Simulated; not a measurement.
**LuH2 (fluorite): a single-point run**

Wanted: a converged single-point run for LuH2 (fluorite), and a check of what comes out. The structure is shown as the input types it.

Program: an electronic-structure code. Level of theory: DFT PBE, spin-orbit coupling, plane waves, PAW. These are calculated values, not measurements.

### Step 1. The system as given

Symmetry: Fm-3m, No. 225, cubic system. Conventional cell: a = 5.013 Å, b = 5.013 Å, c = 5.013 Å, α = 90.00°, β = 90.00°, γ = 90.00°. Lu (site symmetry m-3m) is surrounded by 8 H at 2.17 Å. H (site symmetry -43m) is surrounded by 4 Lu at 2.17 Å.

Coordinates:

```xyz
3
Lattice="0.0000 2.5066 2.5066 2.5066 0.0000 2.5066 2.5066 2.5066 0.0000" Properties=species:S:1:pos:R:3 pbc="T T T"
Lu    0.0000    0.0000    0.0000
H     1.2533    1.2533    1.2533
H     3.7599    3.7599    3.7599
```

### Step 2. Input and run

File input.yaml:

```yaml
crystal:
  lattice:
    - [0.0, 2.5066067834, 2.5066067834]
    - [2.5066067834, 0.0, 2.5066067834]
    - [2.5066067834, 2.5066067834, 0.0]
  atoms:
    - { symbol: Lu, position: [0.0, 0.0, 0.0] }
    - { symbol: H, position: [0.25, 0.25, 0.25] }
    - { symbol: H, position: [0.75, 0.75, 0.75] }
basis:
  ecutwfc: 420
  ecutrho_ratio: 4
kpoints:
  mp_grid: { grid: [1, 1, 1] }
hamiltonian:
  xc: pbe
scf:
  occupations: { method: gaussian, width: 0.05 }
  max_iter: 50
output:
  forces: true
  stress: true
magnetization:
  noncollinear: true
  spin_orbit: true
```

Run with:

```bash
> dft run input.yaml --threads 4 --pin off --max-ram 7168MiB --backend cpu --events-out ev --progress --plain --runs-dir out
```

What happens when this is run?

The run converged and reported no error. It gives a pressure of 34 GPa, which is large; a structure far from rest gives such values too, whatever the setting.

The suspect setting: kpoints.mp_grid.grid is [1, 1, 1]. The zone is sampled at a single point, which suits only large cells or molecules.

The test: set kpoints.mp_grid.grid to [12, 12, 12].

Of two timed runs behind this (inputs of 3 atoms), the shorter took 0.31 s of wall time and the longer 1.7 s, on 4 threads of AMD EPYC 9R45 (Zen 5). Among them: PBE single point with spin-orbit coupling, 1.7 s. The hosts were shared with other jobs. The program was a development build.
